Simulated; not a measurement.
**SiTe2: a single-point run**

Aim: a sound single-point run of SiTe2. The structure is shown as the input types it. The cell is built on a prototype (CdCl2 type) and needn't be the phase found in nature.

Method: density functional or hybrid calculation with the settings of its input, plane waves (as first typed).

2 further runs of the same task are left out: 2 that didn't finish.

## 1. The starting structure

The structure is trigonal, space group R-3m (No. 166). Conventional cell: a = 3.775 Å, b = 3.775 Å, c = 20.638 Å, α = 90.00°, β = 90.00°, γ = 120.00°. Around Si (site symmetry -3m) lie 6 Te at 2.71 Å. Around Te (site symmetry 3m) lie 3 Si at 2.71 Å.

Structure file:

```
Si Te
1.0
     1.88769    1.08986    6.87919
    -1.88769    1.08986    6.87919
     0.00000   -2.17972    6.87919
Si Te
1 2
Direct
  0.00000 0.00000 0.00000
  0.25520 0.25520 0.25520
  0.74480 0.74480 0.74480
```

## 2. The calculation

Input file input.yaml:

```yaml
crystal:
  lattice:
    - [1.8876949122, 1.0898611658, 6.8791868388]
    - [-1.8876949122, 1.0898611658, 6.8791868388]
    - [0.0, -2.1797223313, 6.8791868388]
  atoms:
    - { symbol: Si, position: [0.0, 0.0, 0.0] }
    - { symbol: Te, position: [0.2551965242, 0.2551965242, 0.2551965242] }
    - { symbol: Te, position: [0.7448034758, 0.7448034758, 0.7448034758] }
kpoints:
  mp_grid: { grid: [6, 6, 6] }
hamiltonian:
  xc: pbe
scf:
  occupations: { method: fermi_dirac, width: 0.02 }
  n_extra_bands: 4
  max_iter: 89
output:
  forces: true
  stress: true
  eigenvalues: true
basis:
  ecutwfc: 120
```

Command:

```console
dft run input.yaml --threads 4 --pin off --max-ram 3686MiB --backend cpu --events-out ev --progress --plain --runs-dir out
```

**Question.** How will this run end, and is anything wrong with its input?

The program finished normally, with warnings (cutoff below recommended). It gives a pressure of -22 GPa, which is large.

The suspect setting: basis.ecutwfc is 120. The basis cutoff is far too low: the plane waves can't represent the orbitals near the cores. The potentials' recommended cutoff is 420 eV.

The test: delete basis.ecutwfc (the default then holds).

Of two timed runs behind this (inputs of 3 atoms), the shorter took 0.68 s of wall time and the longer 1.7 s, on 4 threads of Arm Neoverse N1. For example: PBE single point, 1.7 s. The hosts were shared, and the program was a development build.
